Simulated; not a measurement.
# LuN (rocksalt type): maximally localised Wannier functions, part 3 of 3

Aim: build maximally localised Wannier functions for LuN (rocksalt type) from several sets of trial orbitals, and check spreads and centres, and how well the models interpolate the bands. The runs, in order: PBE, anion s p, 6×6×6; PBE, anion s p, 4×4×4; PBE, anion s p, 8×8×8; PBE, anion p, 6×6×6; PBE, metal d and anion p, 6×6×6; PBE, metal d, 6×6×6; r2SCAN, anion s p, 6×6×6; r2SCAN, metal d and anion p, 6×6×6; HSE06, anion s p, 6×6×6; HSE06, metal d, 6×6×6 (level, trial orbitals, Wannier mesh).

Plane waves, PAW; no spin-orbit coupling unless a run is so named. The steps go on from the part before.

## 9. r2SCAN, metal d and anion p, 6×6×6

input.yaml reads:

```yaml
crystal:
  lattice:
    - [0.0, 2.3689063958, 2.3689063958]
    - [2.3689063958, 0.0, 2.3689063958]
    - [2.3689063958, 2.3689063958, 0.0]
  atoms:
    - { symbol: Lu, position: [0.0, 0.0, 0.0] }
    - { symbol: "N", position: [0.5, 0.5, 0.5] }
kpoints:
  mp_grid: { grid: [8, 8, 8] }
  band_path:
    path:
      - [[0.0, 0.0, 0.0], [0.5, -7.151870601342e-34, 0.5], [0.625, 0.25, 0.625]]
      - [[0.375, 0.375, 0.75], [0.0, 0.0, 0.0], [0.5, 0.5, 0.5], [0.5, 0.25, 0.75], [0.5, -7.151870601342e-34, 0.5]]
    npoints: 10
hamiltonian:
  xc: r2scan
scf:
  occupations: { method: fermi_dirac, width: 0.02 }
  n_extra_bands: 6
output:
  forces: false
  stress: false
  eigenvalues: true
  wannier:
    kmesh: [6, 6, 6]
    projections: [{ species: Lu, l: d, shell: 5 }, { species: "N", l: p, shell: 2 }]
    minimise: true
    write_hr: true
    conv_tol: 1.0e-08
    max_iter: 3000
```

Run with:

```sh
dft run input.yaml --threads 4 --pin off --max-ram 3686MiB --backend cpu --events-out ev --progress --plain --runs-dir out
```

Standard output, cut to the lines that bear on the results:

```text
Warning: RAYON_NUM_THREADS=4 ignored (pool sized by the plan → 4); use --threads N
Lu: projections on atomic orbitals take those of the free atom [Kr 4d10] 4f14 5s2 5p6 5d1 6s2, of charge +0.00 (hamiltonian.pseudopotentials.projection_atoms); the dataset's partial waves leave at most 5.1e-5 of an orbital's norm unspanned inside its sphere
scf.n_extra_bands = 6 over 15 filled bands (N_el = 30.0): the run solves 21 bands
[...]
Pseudopotentials: kind: paw
[...]
SCF converged after 8 iterations
Free energy (F): -15132.668269 eV
[...]
E sigma→0 (E₀):  -15132.668259 eV
Entropy (-TS):   -0.000020 eV (-0.010 meV/atom)
Fermi energy:    16.972725 eV
[...]
--- Band table (eV; the first three rows and the last of 29) ---
[... band rows left out ...]
[...]
Wannier search: line search 1 of at most 3000: gauge-dependent spread (as the search counts it) 1.6207062 Å², largest recent change 6.4e-1 Å² and fall left 3.7e-3 Å² against conv_tol 1.0e-8 Å², 0 stops escaped
```

Run time: 4.9 s. Hardware: 4 threads of Arm Neoverse N1, shared host; peak memory 0.37 GiB.

wannier.win names the bands that the functions span: combinations of 6-21 (counted from 1; 15 are filled). Combinations are drawn from entangled bands, so such a model needn't follow any one band.

The head of wannier.spreads.toml:

```toml
omega_i_ang2 = 18.527128479715685
omega_d_ang2 = 0.0000000008076369822753069
omega_od_ang2 = 1.6095409262876168
omega_total_ang2 = 20.136669406810938
least_projectability = 0.281454308704143
b_vectors_match_mmn = true
n_iter = 57
converged = true
rejected_fitted_steps = 1
```

The functions (centres in Å, on-site energies from the top of the filled bands):

```
n      x      y      z  spread (Å²)  on-site (eV)  nearest atoms  distance (Å)
1  0.000  0.000  0.000        3.050         7.760            Lu1          0.00
2  0.000  0.000  0.000        2.336         5.187            Lu1          0.00
3  0.000  0.000  0.000        2.336         5.187            Lu1          0.00
4  0.000  0.000  0.000        3.051         7.760            Lu1          0.00
5  0.000  0.000  0.000        2.335         5.187            Lu1          0.00
6  2.369  2.369  2.369        2.343        -0.929             N2          0.00
7  2.369  2.369  2.369        2.343        -0.929             N2          0.00
8  2.369  2.369  2.369        2.343        -0.929             N2          0.00
```

Along the path each interpolated band stays within 0.32, 0.09, 0.09, 0.44, 0.45, 0.29, 1.08, 1.01 eV of the nearest computed level, from the lowest band up.

Misses of an eV or more mean that the model does not follow those bands.

The least projectability is 0.28: some state is hardly reached by the trial orbitals.

## 10. HSE06, anion s p, 6×6×6

input.yaml reads:

```yaml
crystal:
  lattice:
    - [0.0, 2.3689063958, 2.3689063958]
    - [2.3689063958, 0.0, 2.3689063958]
    - [2.3689063958, 2.3689063958, 0.0]
  atoms:
    - { symbol: Lu, position: [0.0, 0.0, 0.0] }
    - { symbol: "N", position: [0.5, 0.5, 0.5] }
kpoints:
  mp_grid: { grid: [6, 6, 6] }
  band_path:
    path:
      - [0.0, 0.0, 0.0]
      - [0.5, 0.0, 0.5]
      - [0.625, 0.25, 0.625]
      - [0.375, 0.375, 0.75]
      - [0.5, 0.5, 0.5]
      - [0.5, 0.25, 0.75]
    npoints: 1
hamiltonian:
  xc: hse06
scf:
  occupations: { method: fermi_dirac, width: 0.02 }
  n_extra_bands: 6
output:
  forces: false
  stress: false
  eigenvalues: true
  wannier:
    kmesh: [6, 6, 6]
    projections: [{ species: "N", l: s, shell: 2 }, { species: "N", l: p, shell: 2 }]
    minimise: true
    write_hr: true
    conv_tol: 1.0e-08
    max_iter: 3000
```

Run with:

```sh
dft run input.yaml --threads 4 --pin off --max-ram 3686MiB --backend cpu --events-out ev --progress --plain --runs-dir out
```

Standard output, cut to the lines that bear on the results:

```text
Warning: RAYON_NUM_THREADS=4 ignored (pool sized by the plan → 4); use --threads N
Lu: projections on atomic orbitals take those of the free atom [Kr 4d10] 4f14 5s2 5p6 5d1 6s2, of charge +0.00 (hamiltonian.pseudopotentials.projection_atoms); the dataset's partial waves leave at most 5.1e-5 of an orbital's norm unspanned inside its sphere
scf.n_extra_bands = 6 over 15 filled bands (N_el = 30.0): the run solves 21 bands
[...]
[... 1 set-up line as earlier in the session ...]
[...]
Free energy (F): -15119.752533 eV
Frozen-core exchange: fock
[...]
E sigma→0 (E₀):  -15119.752533 eV
Fermi energy:    16.720161 eV
[...]
--- Band table (eV; the first three rows and the last of 16) ---
[... band rows left out ...]
[...]
Wannier search: line search 1 of at most 3000: gauge-dependent spread (as the search counts it) 1.3717457 Å², largest recent change 5.1e-2 Å² and fall left 3.4e-5 Å² against conv_tol 1.0e-8 Å², 0 stops escaped
```

Run time: 85 s. Hardware: 4 threads of Arm Neoverse N1, shared host; peak memory 0.91 GiB.

wannier.win names the bands that the functions span: 5, combinations of 6-15 (counted from 1; 15 are filled). Combinations are drawn from entangled bands, so such a model needn't follow any one band.

The head of wannier.spreads.toml:

```toml
omega_i_ang2 = 6.123552472244157
omega_d_ang2 = 0.0021437147343208464
omega_od_ang2 = 0.748454100300014
omega_total_ang2 = 6.874150287278492
least_projectability = 0.7755442708172813
b_vectors_match_mmn = true
n_iter = 41
converged = true
rejected_fitted_steps = 1
```

The functions (centres in Å, on-site energies from the top of the filled bands):

```
n      x      y      z  spread (Å²)  on-site (eV)  nearest atoms  distance (Å)
1  2.127  2.127  2.611        1.719        -5.461             N2          0.42
2  2.611  2.611  2.611        1.719        -5.461             N2          0.42
3  2.611  2.127  2.127        1.719        -5.461             N2          0.42
4  2.127  2.611  2.127        1.719        -5.461             N2          0.42
```

## 11. HSE06, metal d, 6×6×6

input.yaml, as its differences from that of step 10:

```diff
@@ -30,3 +30,3 @@
     kmesh: [6, 6, 6]
-    projections: [{ species: "N", l: s, shell: 2 }, { species: "N", l: p, shell: 2 }]
+    projections: [{ species: Lu, l: d, shell: 5 }]
     minimise: true
@@ -35 +35,5 @@
     max_iter: 3000
+  write_density: true
+  write_potential: true
+  elf: true
+  volumetric_format: npy
```

Run with:

```sh
dft run input.yaml --threads 4 --pin off --max-ram 3686MiB --backend cpu --events-out ev --progress --plain --runs-dir out
```

Standard output, cut to the lines that bear on the results:

```text
Warning: RAYON_NUM_THREADS=4 ignored (pool sized by the plan → 4); use --threads N
Lu: projections on atomic orbitals take those of the free atom [Kr 4d10] 4f14 5s2 5p6 5d1 6s2, of charge +0.00 (hamiltonian.pseudopotentials.projection_atoms); the dataset's partial waves leave at most 5.1e-5 of an orbital's norm unspanned inside its sphere
scf.n_extra_bands = 6 over 15 filled bands (N_el = 30.0): the run solves 21 bands
[...]
[... 1 set-up line as earlier in the session ...]
[...]
Free energy (F): -15119.752533 eV
Frozen-core exchange: fock
[...]
E sigma→0 (E₀):  -15119.752533 eV
Fermi energy:    16.720161 eV
[...]
--- Band table (eV; the first three rows and the last of 16) ---
[... band rows left out ...]
[...]
Wannier search: line search 1 of at most 3000: gauge-dependent spread (as the search counts it) 1.3560074 Å², largest recent change 9.8e-2 Å² and fall left 3.1e-4 Å² against conv_tol 1.0e-8 Å², 0 stops escaped
```

Run time: 3.4 min. Hardware: 4 threads of Arm Neoverse N1, shared host; peak memory 0.9 GiB.

wannier.win names the bands that the functions span: combinations of 16-21 (counted from 1; 15 are filled). Combinations are drawn from entangled bands, so such a model needn't follow any one band.

The head of wannier.spreads.toml:

```toml
omega_i_ang2 = 16.256293410702657
omega_d_ang2 = 0.000000000000000000000000027549476845525774
omega_od_ang2 = 1.3555915176023967
omega_total_ang2 = 17.611884928305052
least_projectability = 0.23379864708220294
b_vectors_match_mmn = true
n_iter = 8
converged = true
rejected_fitted_steps = 0
```

The functions (centres in Å, on-site energies from the top of the filled bands):

```
n      x      y      z  spread (Å²)  on-site (eV)  nearest atoms  distance (Å)
1  0.000  0.000  0.000        4.540        10.100            Lu1          0.00
2  0.000  0.000  0.000        2.844         6.996            Lu1          0.00
3  0.000  0.000  0.000        2.844         6.996            Lu1          0.00
4  0.000  0.000  0.000        4.542        10.096            Lu1          0.00
5  0.000  0.000  0.000        2.843         6.996            Lu1          0.00
```

The least projectability is 0.23: some state is hardly reached by the trial orbitals.

## 12. All runs side by side

```
                               run  functions  total spread (Å²)  invariant part (Å²)  mean spread (Å²)  largest miss of a band (eV)     time
             PBE, anion s p, 6×6×6          4             10.225                9.345             2.556                         0.34    2.1 s
             PBE, anion s p, 4×4×4          4              7.796                7.037             1.949                         0.48    1.7 s
             PBE, anion s p, 8×8×8          4             11.573               10.650             2.893                         0.41    3.1 s
               PBE, anion p, 6×6×6          3              9.871                9.657             3.290                         0.35      2 s
   PBE, metal d and anion p, 6×6×6          8             20.114               18.506             2.514                         1.53    2.9 s
               PBE, metal d, 6×6×6          5             18.434               17.243             3.687                         3.96    3.5 s
          r2SCAN, anion s p, 6×6×6          4             10.247                9.378             2.562                         0.37    3.4 s
r2SCAN, metal d and anion p, 6×6×6          8             20.137               18.527             2.517                         1.08    4.9 s
           HSE06, anion s p, 6×6×6          4              6.874                6.124             1.719                  not checked     85 s
             HSE06, metal d, 6×6×6          5             17.612               16.256             3.522                  not checked  3.4 min
```

## 13. Results

This closing draws on all 3 parts.

| quantity | value |
| --- | --- |
| total spread, PBE, anion s p, 6×6×6 | 10.22 Å² over 4 functions |
| total spread, PBE, anion s p, 4×4×4 | 7.80 Å² over 4 functions |
| total spread, PBE, anion s p, 8×8×8 | 11.57 Å² over 4 functions |
| total spread, PBE, anion p, 6×6×6 | 9.87 Å² over 3 functions |
| total spread, PBE, metal d and anion p, 6×6×6 | 20.11 Å² over 8 functions |
| total spread, PBE, metal d, 6×6×6 | 18.43 Å² over 5 functions |
| total spread, r2SCAN, anion s p, 6×6×6 | 10.25 Å² over 4 functions |
| total spread, r2SCAN, metal d and anion p, 6×6×6 | 20.14 Å² over 8 functions |
| total spread, HSE06, anion s p, 6×6×6 | 6.87 Å² over 4 functions |
| total spread, HSE06, metal d, 6×6×6 | 17.61 Å² over 5 functions |
| centres of the first set | 0.42 Å from the nearest atom |

**Reading.** With PBE, anion s p, 6×6×6 the 4 functions move off the atoms, with a mean spread of 2.56 Å²; 91 % of the total is gauge invariant. The total spread goes from 7.80 Å² on 4×4×4 to 11.57 Å² on 8×8×8: finite differences in k understate it on coarse meshes, while the largest miss of a band goes from 0.48 to 0.41 eV. On one set and mesh the functional gives 10.22 (PBE), 10.25 (r2SCAN), 6.87 (HSE06) Å².
